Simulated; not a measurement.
input.yaml

```yaml
crystal:
  lattice:
    - [0.0, 1.8057818448, 1.8057818448]
    - [1.8057818448, 0.0, 1.8057818448]
    - [1.8057818448, 1.8057818448, 0.0]
  atoms:
    - { symbol: Fe, position: [0.0, 0.0, 0.0], spin: 2.5 }
hamiltonian:
  xc: r2scan
  pseudopotentials:
    kind: paw
    paw:
      Fe: "pseudopotentials/Fe.paw"
basis:
  ecutwfc: 500
  fft_grid_basis: typed
kpoints:
  mp_grid: { grid: [15, 15, 15], shift: [0, 0, 0] }
magnetization:
  spin_polarized: true
scf:
  occupations: { method: fermi_dirac, width: 0.05 }
relax:
  max_steps: 60
  f_tol: 0.01
  cell: {}
```

Output

```
Engine: dft, x86_64-unknown-linux-gnu
Pseudopotentials: kind: paw
Pseudopotential: Fe, paw, valence charge 16, recommended cutoff 500 eV (meta_gga) 
Functional definition: r2SCAN
  parameter k0 = 0.174
  parameter k1 = 0.065
  parameter a1 = 4.9479
  exchange = r2scan_x(k0 = k0, k1 = k1, a1 = a1)
  correlation = r2scan_c
Crystal: 1 atoms, lattice volume = 11.777 Å³
Basis set: ecut = 500 eV, 307 PW (Γ), exchange–correlation on 80×80×80 points (64 copies of the dense FFT grid, shifted against one another)
Bands: 14, of which v1, the nominal top of the filled ones, is band 8 counted from 1 (7 counted from 0)
Symmetry: 48 space group operations
Space group: Fm-3m (ITA 225), of the structure as read, at distance tolerance 2.3e-5 Å
Magnetic group: BNS 225.116 (UNI 1618), of the structure as read, at distance tolerance 2.3e-5 Å
k-points: 120 of 3375
Non-local potential: Fe, projectors of the file, l = 0: 3, l = 1: 2, l = 2: 3, l = 3: 1
PAW form: soft (Blöchl's): semilocal exchange-correlation on the pseudo side does not see the compensation charge
PAW frozen core: Fe, regenerated for the run's functional (the file was generated under x = pbe(κ = 0.804, μ = 0.2195149727645171), c = pbe(β = 0.06672455060314922))
PAW one-centre angular grid: Fe, 590 points (default); XC on 160 Gauss nodes
Initial density: superposition of atomic densities (chi_scale 0.1, normalization cell)
Starting moments: Σ|m| = 2.5 μB on 1 of 1 site
Initial wavefunctions: pseudopotential atomic-orbital guess
Functional: x = r2scan, c = r2scan; τ floored in thin density (d = 2e-4 eV/Å³)
SCF iter   1: F=—  HF=-4485.441927 eV  |F-HF|=—  |Δ(HF+E_count)|=         —  Δρ=1.09e-1 (↑1.54e-2 ↓1.09e-1)  dr2=1.16e0  dr2_τ=6.20e-3  dr2_m=2.57e-1  M=2.548 μB ∫|m|=2.601 μB  β_m=1.00  ethr=3.10e-3  ⟨swp⟩=4.6  Hψ=16191  notcnv=0
Mixer restart at iter 1: flushing history
SCF iter   2: F=—  HF=-4485.087761 eV  |F-HF|=—  |Δ(HF+E_count)|=   3.54e-1  Δρ=4.53e-2 (↑4.53e-2 ↓2.46e-2)  dr2=3.66e-2  dr2_τ=4.85e-3  dr2_m=1.22e-1  M=2.668 μB ∫|m|=2.814 μB  β_m=1.00  ethr=3.10e-3  ⟨swp⟩=3.0  Hψ=8341  notcnv=0  defer=218  κ⁻¹=1.0e0(r=1)
SCF iter   3: F=—  HF=-4485.409553 eV  |F-HF|=—  |Δ(HF+E_count)|=         —  Δρ=3.18e-2 (↑3.18e-2 ↓2.20e-2)  dr2=1.13e-2  dr2_τ=1.05e-3  dr2_m=7.30e-2  M=2.798 μB ∫|m|=2.995 μB  β_m=1.00  ethr=2.29e-4  ⟨swp⟩=2.9  Hψ=7153  notcnv=0  defer=218
Mixer restart at iter 3: flushing history
...
SCF iter   7: F=—  HF=-4485.791804 eV  |F-HF|=—  |Δ(HF+E_count)|=  7.29e-10  Δρ=1.70e-7 (↑1.70e-7 ↓1.06e-7)  dr2=5.63e-12  dr2_τ=3.04e-14  dr2_m=1.56e-13  M=2.833 μB ∫|m|=3.087 μB  β_m=1.00  ethr=1.00e-12  ⟨swp⟩=2.0  Hψ=5168  notcnv=0  κ⁻¹=1.8e-6(r=6)
SCF iter   8: F=—  HF=-4485.791804 eV  |F-HF|=—  |Δ(HF+E_count)|=  2.73e-12  Δρ=2.38e-8 (↑1.63e-8 ↓2.38e-8)  dr2=9.70e-14  dr2_τ=2.75e-15  dr2_m=6.59e-15  M=2.833 μB ∫|m|=3.087 μB  β_m=1.00  ethr=1.00e-12  ⟨swp⟩=1.0  Hψ=3360  notcnv=0  κ⁻¹=1.6e-6(r=7)
SCF iter   9: F=-4485.791804 eV  HF=-4485.791804 eV  |F-HF|=9.09e-13  |Δ(HF+E_count)|=  4.55e-12  Δρ=7.18e-8 (↑3.14e-8 ↓7.18e-8)  dr2=9.43e-13  dr2_τ=4.10e-15  dr2_m=6.64e-14  M=2.833 μB ∫|m|=3.087 μB  ethr=1.00e-12  ⟨swp⟩=3.2  Hψ=11536  notcnv=0
SCF 6 converged in 9 iterations: F = -4485.791804 eV  dr2 = 9.43e-13
relax step   6: F+E_penalty+E_count = -4485.79180450 eV  Δ(F+E_penalty+E_count) = -7.711e-6 eV  max|allowed force component| = 0.000e0 eV/Å  Δτ_max = 0.0000 Å  P = -0.001 GPa  Ω = 12.187 Å³  stress off target by 9.51e-4 GPa  SCF on the basis re-selected at this cell (its energy is not comparable with the rows above)  (9 SCF iters)
basis re-selected at this cell: Δ(F+E_penalty+E_count) = -7.711e-6 eV, ΔP = +0.001 GPa vs the last step (what re-selecting the basis moved, of the pressure what is left beyond the Pulay correction that the steps carried, after the strain that the cell walked since its last selection, with what the two solves' SCF thresholds leave and, on support functions, any second-order correction that the steps lacked; it is no measure of the basis error at this ecutwfc). This SCF's stress stands 9.51e-4 GPa from its target on what of the cell is left free (relax.cell.stress_tol is 5.00e-2 GPa) and its largest allowed force component is 0.00e0 eV/Å (relax.f_tol is 1.00e-2 eV/Å): within both
SCF converged after 9 iterations
Stability not checked: this state was not tested for a lower state beside it, because the mixer in use, unlike msr1, does not test its closes by its own steps (another_mixer; see scf.mixing.algorithm and scf.lower_state_search)
Magnetization: 2.8327 μB (9.4164 up, 6.5836 down)
Absolute magnetization: 3.0871 μB (∫|ρ↑−ρ↓|, with the PAW one-centre terms)
Spin contamination: 0.1024 ħ² per cell (⟨S²⟩ above its minimum at these occupations)
Per-site moments (μB) at R_I (Å): [(2.9508552694419197, 1.0655067119307386)]
Free energy (F): -4485.791804 eV
Harris-Foulkes:  -4485.791804 eV  (|F-HF|=9.09e-13)
Internal energy: -4485.784938 eV  (E = F + TS)
E sigma→0 (E₀):  -4485.788371 eV
Entropy (-TS):   -0.006866 eV (-6.866 meV/atom)
Fermi energy:    17.486607 eV
--- Per-component energies (eV) ---
  E_band       = -256.158986
  E_kinetic    = 347.264372
  E_local      = -2152.705126  (includes V_loc(G=0)·N_el)
  E_nonlocal   = 224.129957
  E_hartree    = 901.289666
  E_xc         = -112.487202
  E_vxc        = -166.943730  (∫ρ·V_xc dr)
  E_paw        = -1379.640230  (= ΣΔE_a)
  E_vpaw       = -322.487135  (= ΣTr[D̂ρ^β])
  E_aug_tail   = 0.000252  (compensation charges beyond the density's cutoff)
  E_vtau       = 12.003034  (kinetic-family band-sum trace: ∫τ·v_τ [+ j·A + Jᵃ·Aᵃ] dr)
  E_ewald      = -2313.347153
  E_core_change = -0.289475  (= ΣΔE_core)
  E_smearing   = -0.006866  (= −TS)
  E_closure    = 0.000000  (closes the sum)
  Σ components = -4485.791804   (vs F -4485.791804, Δ=0.00e0)
--- Forces (eV/Å), atoms counted from 1 ---
  atom   1  Fe    -0.00000000     0.00000000     0.00000000
  max |Σ_I F_I| component: 6.57e-32 eV/Å
--- Stress (GPa, compression-positive) ---
       -0.000951       0.000000       0.000000
        0.000000      -0.000951       0.000000
        0.000000       0.000000      -0.000951
  P = ⅓ Tr σ = -0.0010 GPa (-0.010 kbar)
--- Relaxed structure (4 steps of the walk, 4 accepted, 2 SCFs on fresh bases) ---
  F+E_penalty+E_count = -4485.79180450 eV   max|allowed force component| = 0.000e0 eV/Å   (the final SCF, on the basis selected at the relaxed cell)
  cell:  # Å, volume = 12.1866 Å³
    - [3.630452573438107e-34, 1.826489748863046, 1.826489748863046]
    - [1.826489748863046, 6.050754289063514e-35, 1.826489748863046]
    - [1.826489748863046, 1.826489748863046, -7.961518801399359e-35]
  atoms:
    - { symbol: Fe, position: [0.0, 0.0, 0.0] }
```

Launched by

```sh
dft run input.yaml --threads 1 --pin off --max-ram 3584MiB --backend cpu --events-out ev --progress --plain --runs-dir out
```

On 1 thread of Intel(R) Xeon(R) Platinum 8259CL CPU @ 2.50GHz (Skylake/Cascade Lake) (shared host) this took about 65 s of wall time and 65 s of CPU time.
